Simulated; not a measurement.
Computed with an electronic-structure code, DFT PBE, scalar-relativistic, plane waves, PAW. All cells share a 420 eV cutoff and Γ-centred k meshes spaced at most about 0.3 Å⁻¹ (about 0.25 or finer for metals, 2π included). No spin polarisation.

Temperature and zero-point effects are left out.

Question: Order these relaxed structures of ScAl₃F by energy, lowest first, with the energy over the lowest of them.
1.

```
Sc Al F
1.0
     5.83774    0.00000    0.00000
     0.00000    5.83774    0.00000
     0.00000    0.00000    8.41673
Sc Al F
2 6 2
Direct
  0.00000 0.00000 0.00000
  0.00000 0.00000 0.50000
  0.33627 0.33627 0.50000
  0.66373 0.66373 0.50000
  0.66373 0.33627 0.00000
  0.33627 0.66373 0.00000
  0.50000 0.50000 0.25000
  0.50000 0.50000 0.75000
  0.00000 0.00000 0.25000
  0.00000 0.00000 0.75000
```

2.

```
Sc Al F
1.0
     4.62002    0.00000    0.00000
    -2.31001    4.00106    0.00000
     0.00000    0.00000    8.22763
Sc Al F
1 3 1
Direct
  0.00000 0.00000 0.50000
  0.00000 0.00000 0.84049
  0.00000 0.00000 0.15951
  0.33333 0.66667 0.50000
  0.66667 0.33333 0.50000
```

3.

```
Sc Al F
1.0
     4.52610    0.00000    0.00000
     0.00000    4.52610    0.00000
     0.00000    0.00000    6.01575
Sc Al F
1 3 1
Direct
  0.50000 0.50000 0.41408
  0.50000 0.50000 0.93767
  0.50000 0.00000 0.71845
  0.00000 0.50000 0.71845
  0.00000 0.00000 0.73935
```

4.

```
Sc Al F
1.0
     4.40078    0.00000    0.00000
     0.00000    4.40078    0.00000
     0.00000    0.00000    4.40078
Sc Al F
1 3 1
Direct
  0.00000 0.00000 0.00000
  0.50000 0.00000 0.50000
  0.50000 0.50000 0.00000
  0.00000 0.50000 0.50000
  0.50000 0.50000 0.50000
```

Answer: 4 (0 meV/atom), 1 (218 meV/atom), 3 (297 meV/atom), 2 (922 meV/atom). Forms: cell 4 antiperovskite type, Pm-3m; cell 1 P4_2/mcm; cell 3 P4mm; cell 2 P-6m2. All come from invented guesses.

A magnetic state wasn't ruled out in cells without spin, among them Pm-3m, P4mm, P-6m2. Cells relaxed within their symmetry can be saddle points. Some types were kept out of the candidates beforehand, so the set may lack a known form.
